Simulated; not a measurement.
# Cr3Rh, a known structure type with other elements, at an estimated volume

```yaml
crystal:
  lattice:
    - [4.24237, 0.00000, 0.00000]
    - [-2.12118, 3.67400, 0.00000]
    - [0.00000, 0.00000, 7.67431]
  atoms:
    - { symbol: Cr, position: [0.33330, 0.66670, 0.58300] }
    - { symbol: Cr, position: [0.66660, 0.33330, 0.08300] }
    - { symbol: Cr, position: [0.33330, 0.66670, 0.91700] }
    - { symbol: Cr, position: [0.66670, 0.33340, 0.41700] }
    - { symbol: Cr, position: [0.00000, 0.00000, 0.25000] }
    - { symbol: Cr, position: [0.00000, 0.00000, 0.75000] }
    - { symbol: Rh, position: [0.33330, 0.66670, 0.25000] }
    - { symbol: Rh, position: [0.66660, 0.33330, 0.75000] }
```

Level: PBE, no spin polarisation; 420 eV; 9×9×5 Γ-centred mesh; fermi-dirac occupations (width 0.1 eV); the program, fixed geometry.

Task: What is the formation energy?

Result: 0.59 eV an atom against the elements' usual phases (free molecules for gases, crystals otherwise, with no correction for O₂ or N₂), so at this geometry it isn't bound against them. Relaxing would lower it.

Task: Describe some of the short contacts.

Result: Cr–Rh at 2.45 Å: least valence density 0.47 e/Å³ and ELF 0.31 there. Cr–Cr at 2.56 Å: least valence density 0.33 e/Å³ and ELF 0.33 there. These are pseudo-fields; inside the PAW spheres they differ from the all-electron ones.

Task: Where is the largest force?

Result: The largest is on Cr1 (and as large on other atoms): 0.39 eV/Å, components (0.00, 0.00, -0.39). It makes 0° with the line to a nearest neighbour, Rh7 at 2.56 Å, pointing towards it.

Task: Metal or insulator?

Result: It is a metal, with about 10 states/eV a cell as the mean within 0.25 eV of the Fermi level, mostly Cr d (81 %) and Rh d (13 %).

Origin: a known structure type with other elements, at an estimated volume, so it need not be a known compound. Caveats: no spin polarisation, so a magnetic state may lie lower; atoms or cell far from equilibrium.

Run time: the run behind this (8 atoms in its input) needed 1.7 min on one thread (processor not recorded). The program was a development build.
